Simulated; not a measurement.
Density of states of a ZrAlVCr cell (elements on a bcc lattice, relaxed), per eV and atom, broadened by Gaussian smearing of width 0.1 eV and averaged over bins of 0.2 eV, from 8 eV under the Fermi level at most up to where the solved bands end.

Method: DFT PBEsol, scalar-relativistic, plane waves, PAW.

Cutoff 420 eV; k points 4×4×5 on the computed 16-atom cell (Γ-centred); Gaussian smearing, width 0.10 eV; no spin polarisation.

```xyz
16
Lattice="6.3078 -0.1031 -0.0634 -0.1031 6.2940 -0.1634 -0.0634 -0.1634 6.3900" Properties=species:S:1:pos:R:3 pbc="T T T"
Al    1.4216    1.6279    1.7175
Al    2.8938    0.0180    3.1487
Al    0.3102    0.7689    4.0460
Al    2.5307    2.4487    4.1124
V     6.0491    0.1648   -0.0081
V     0.2754    3.4486    3.1423
V     2.5406    3.9792    1.9474
V     4.6664    4.9062    1.3649
Cr    0.4262    5.4624    1.8610
Cr    3.4953    3.2691   -0.0274
Cr    4.6078    1.5708    5.2414
Cr    1.3567    4.7164    4.3030
Zr    2.6779   -0.0291    6.2193
Zr    0.3380    3.1964    6.2356
Zr    4.6803    1.7975    1.9258
Zr    4.5492    4.6387    4.2829
```

```csv
E − E_F (eV),total,Cr 3d,V 3d,Zr 4d,Al 3p
-7.95,0.150,0.004,0.002,0.006,0.038
-7.75,0.022,0.001,0.000,0.001,0.006
-7.55,0.000,0.000,0.000,0.000,0.000
-7.35,0.000,0.000,0.000,0.000,0.000
-7.15,0.000,0.000,0.000,0.000,0.000
-6.95,0.000,0.000,0.000,0.000,0.000
-6.75,0.001,0.000,0.000,0.000,0.000
-6.55,0.026,0.001,0.000,0.001,0.006
-6.35,0.101,0.003,0.002,0.003,0.025
-6.15,0.194,0.007,0.004,0.009,0.049
-5.95,0.284,0.011,0.008,0.015,0.074
-5.75,0.242,0.011,0.008,0.015,0.064
-5.55,0.308,0.018,0.012,0.024,0.081
-5.35,0.227,0.016,0.011,0.023,0.058
-5.15,0.152,0.012,0.010,0.020,0.033
-4.95,0.289,0.028,0.020,0.041,0.054
-4.75,0.059,0.006,0.004,0.008,0.011
-4.55,0.036,0.002,0.002,0.003,0.011
-4.35,0.138,0.009,0.006,0.011,0.041
-4.15,0.241,0.020,0.016,0.027,0.065
-3.95,0.314,0.030,0.023,0.042,0.087
-3.75,0.394,0.044,0.035,0.054,0.121
-3.55,0.396,0.060,0.045,0.061,0.110
-3.35,0.552,0.106,0.086,0.093,0.127
-3.15,0.718,0.163,0.138,0.125,0.147
-2.95,0.730,0.194,0.158,0.129,0.123
-2.75,0.720,0.207,0.159,0.142,0.105
-2.55,0.902,0.277,0.210,0.191,0.107
-2.35,1.238,0.426,0.299,0.253,0.128
-2.15,1.333,0.492,0.314,0.269,0.131
-1.95,1.265,0.477,0.317,0.241,0.118
-1.75,1.260,0.480,0.327,0.241,0.109
-1.55,1.295,0.498,0.352,0.235,0.110
-1.35,1.156,0.430,0.327,0.215,0.093
-1.15,1.240,0.463,0.349,0.230,0.099
-0.95,1.274,0.472,0.356,0.242,0.101
-0.75,1.261,0.456,0.360,0.253,0.087
-0.55,1.145,0.412,0.324,0.232,0.079
-0.35,1.060,0.373,0.311,0.213,0.071
-0.15,1.038,0.335,0.323,0.213,0.072
0.05,0.951,0.295,0.293,0.206,0.064
0.25,0.906,0.291,0.267,0.202,0.059
```

The columns after the total are the largest Löwdin projections on the valence shells of the potentials, so they needn't add up, and the weight of a shell that a potential lacks goes to other orbitals. The cell has no gap on the mesh.

Spin polarisation was left out, and a magnetic state may lie lower.

Cost: 2 runs of about 70 core-minutes in all (earlier runs that led there not counted), on Arm Neoverse V1 (shared hosts).